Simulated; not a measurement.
Input

```yaml
crystal:
  lattice:
    - [0.0, 1.9916090303, 1.9916090303]
    - [1.9916090303, 0.0, 1.9916090303]
    - [1.9916090303, 1.9916090303, 0.0]
  atoms:
    - { symbol: Al, position: [0.0, 0.0, 0.0] }
hamiltonian:
  xc: lda
  pseudopotentials:
    kind: paw
    paw:
      Al: "pseudopotentials/Al.paw"
basis:
  ecutwfc: 420
  fft_grid_basis: typed
kpoints:
  mp_grid: { grid: [14, 14, 14], shift: [0, 0, 0] }
magnetization:
  spin_polarized: false
scf:
  occupations: { method: gaussian, width: 0.03 }
  lower_state_search: "off"
output:
  stress: true
```

Terminal output

```
Warning: the record states the generating functional pbe (its physics header spells it `PBE`), which answers neither for hamiltonian.xc's functional nor for the lda family's — results may be inconsistent (PPs are generated against a specific XC)
Engine: dft, aarch64-unknown-linux-gnu
Pseudopotentials: kind: paw
Pseudopotential: Al, paw, valence charge 3, recommended cutoff 420 eV (normal) 
Functional definition: SPW92
  exchange = slater_x
  correlation = pw_c
Crystal: 1 atoms, lattice volume = 15.799 Å³
Basis set: ecut = 420 eV, 331 PW (Γ)
Bands: 6, of which v1, the nominal top of the filled ones, is band 2 counted from 1 (1 counted from 0)
Symmetry: 48 space group operations
Space group: Fm-3m (ITA 225), of the structure as read, at distance tolerance 2.5e-5 Å
k-points: 104 of 2744
Non-local potential: Al, projectors of the file, l = 0: 2, l = 1: 2, l = 2: 1
PAW form: soft (Blöchl's): semilocal exchange-correlation on the pseudo side does not see the compensation charge
PAW frozen core: Al, regenerated for the run's functional, and the local potential with it (the file was generated under x = pbe(κ = 0.804, μ = 0.2195149727645171), c = pbe(β = 0.06672455060314922))
PAW one-centre angular grid: Al, 110 points (default); XC on 64 Gauss nodes
Initial density: superposition of atomic densities (neutral atoms: chi_scale 0, normalization atom), corrected by the library's trained network
Initial wavefunctions: pseudopotential atomic-orbital guess
Functional: x = slater, c = lda
SCF iter   1: F=—  HF=-512.871358 eV  |F-HF|=—  |Δ(HF+E_count)|=         —  Δρ=3.28e-3  dr2=1.55e-3  ethr=1.77e-3  ⟨swp⟩=4.9  Hψ=5661  notcnv=0
SCF iter   2: F=—  HF=-512.870797 eV  |F-HF|=—  |Δ(HF+E_count)|=   5.61e-4  Δρ=1.50e-3  dr2=3.11e-4  ethr=5.18e-5  ⟨swp⟩=1.5  Hψ=1516  notcnv=0  defer=17
SCF iter   3: F=—  HF=-512.870668 eV  |F-HF|=—  |Δ(HF+E_count)|=   1.29e-4  Δρ=4.24e-5  dr2=1.32e-7  ethr=1.04e-5  ⟨swp⟩=2.0  Hψ=718  notcnv=0  defer=19
SCF iter   4: F=—  HF=-512.870668 eV  |F-HF|=—  |Δ(HF+E_count)|=   3.47e-7  Δρ=5.08e-6  dr2=2.17e-9  ethr=4.39e-9  ⟨swp⟩=1.0  Hψ=573  notcnv=0  defer=19
iter 5 did not close the SCF: its close was put off for the readings that it lacked (scf_convergence_deferred on its scf_iter line)
SCF iter   5: F=-512.870668 eV  HF=-512.870668 eV  |F-HF|=5.68e-13  |Δ(HF+E_count)|=  8.10e-10  Δρ=1.13e-7  dr2=1.39e-12  ethr=7.24e-11  ⟨swp⟩=1.7  Hψ=656  notcnv=0  defer=19
SCF iter   6: F=-512.870668 eV  HF=-512.870668 eV  |F-HF|=0.00e0  |Δ(HF+E_count)|=    0.00e0  Δρ=7.62e-9  dr2=8.38e-15  ethr=1.00e-12  ⟨swp⟩=1.0  Hψ=1448  notcnv=0
SCF 1 converged in 6 iterations: F = -512.870668 eV  dr2 = 8.38e-15
SCF converged after 6 iterations
Free energy (F): -512.870668 eV
Harris-Foulkes:  -512.870668 eV  (|F-HF|=0.00e0)
Internal energy: -512.870517 eV  (E = F + TS)
E sigma→0 (E₀):  -512.870592 eV
Entropy (-TS):   -0.000151 eV (-0.151 meV/atom)
Fermi energy:    8.147127 eV
--- Per-component energies (eV) ---
  E_band       = 11.005996
  E_kinetic    = 23.512918
  E_local      = 9.965291  (includes V_loc(G=0)·N_el)
  E_nonlocal   = 11.005908
  E_hartree    = 0.106755
  E_xc         = -39.618290
  E_vxc        = -29.655464  (∫ρ·V_xc dr)
  E_paw        = -443.312950  (= ΣΔE_a)
  E_vpaw       = -4.036162  (= ΣTr[D̂ρ^β])
  E_aug_tail   = -0.000004  (compensation charges beyond the density's cutoff)
  E_ewald      = -74.585861
  E_core_change = 0.055717  (= ΣΔE_core)
  E_smearing   = -0.000151  (= −TS)
  E_closure    = -0.000000  (closes the sum)
  Σ components = -512.870668   (vs F -512.870668, Δ=0.00e0)
--- Stress (GPa, compression-positive) ---
       -0.210732       0.000000       0.000000
       -0.000000      -0.210732       0.000000
        0.000000       0.000000      -0.210732
  P = ⅓ Tr σ = -0.2107 GPa (-2.107 kbar)
```

Command:

```sh
dft run input.yaml --threads 2 --pin off --max-ram 5120MiB --backend cpu --events-out ev --progress --plain --runs-dir out
```

On 2 threads of Arm Neoverse V1 (shared host) this took about 0.5 s of wall time and 0.81 s of CPU time, with 0.24 GiB at the peak.
